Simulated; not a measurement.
All numbers below come from DFT PBE, scalar-relativistic, plane waves, PAW. All cells share a 420 eV cutoff and Γ-centred k meshes spaced at most about 0.3 Å⁻¹ (about 0.25 or finer for metals, 2π included). No spin polarisation.

All energies are static (0 K, no zero-point motion).

Two forms of InTe4 were relaxed alike.

A.

Space group R-3m:H (No. 166). a = 4.446 Å, b = 4.446 Å, c = 28.042 Å, α = 90.00°, β = 90.00°, γ = 120.00°
```tsv
atom	site	symmetry	x	y	z
In	3a	-3m	0.0000	0.0000	0.0000
Te	6c	3m	0.6667	0.3333	0.7288
Te	6c	3m	0.0000	0.0000	0.8021
```

B.

Space group I4/mmm (No. 139). a = 6.147 Å, b = 6.147 Å, c = 11.334 Å, α = 90.00°, β = 90.00°, γ = 90.00°
```csv
atom,site,symmetry,x,y,z
In,2a,4/mmm,0.0000,0.0000,0.0000
Te,8f,..2/m,0.2500,0.2500,0.2500
```

Question: Which would you expect to be lower, and how large is the difference?

Answer: A is lower, by 108 meV/atom. A has space group R-3m (No. 166), 32.0 Å³/atom and no gap on its mesh; B has space group I4/mmm (No. 139), 42.8 Å³/atom and no gap. Counting Te atoms around In (those within 1.25 times the shortest such distance or 1.15 times the sum of covalent radii; the shortest distance is added where it is long for a bond), A has In 6 and B has In 8 from 3.6 Å. The denser one is the lower, and pressure would at first widen the difference. Both come from invented guesses.

Spin–orbit coupling, which can matter for Te, is left out. In R-3m, I4/mmm an odd number of electrons in the primitive cell allows no gap without spin; a larger cell or a magnetic state could open one. Cells relaxed within their symmetry can be saddle points.

The preference for A by 108 meV/atom probably reflects better use of the Te 5p orbitals and a better fit for In. Its layers stack into a distorted simple-cubic arrangement, with In octahedrally surrounded by Te and every Te also having six neighbours, so p-orbital overlap runs in all three directions. In B, Te forms flat square nets held well apart by In. The Te–Te contacts within the nets are short enough for multicentre bonding, but In sits in an oversized cage, and its eight contacts from 3.6 Å are too long for normal In–Te bonds. The larger volume of B thus comes from poorly filled space between the nets, and the higher In coordination number brings no stronger bonding.

Elemental Te favours two short bonds per atom, so the evenly spaced contacts of the square net suggest a tendency towards chains or dimers. The ordering says nothing about whether InTe4 would survive against separation into a less Te-rich indium telluride and elemental Te.
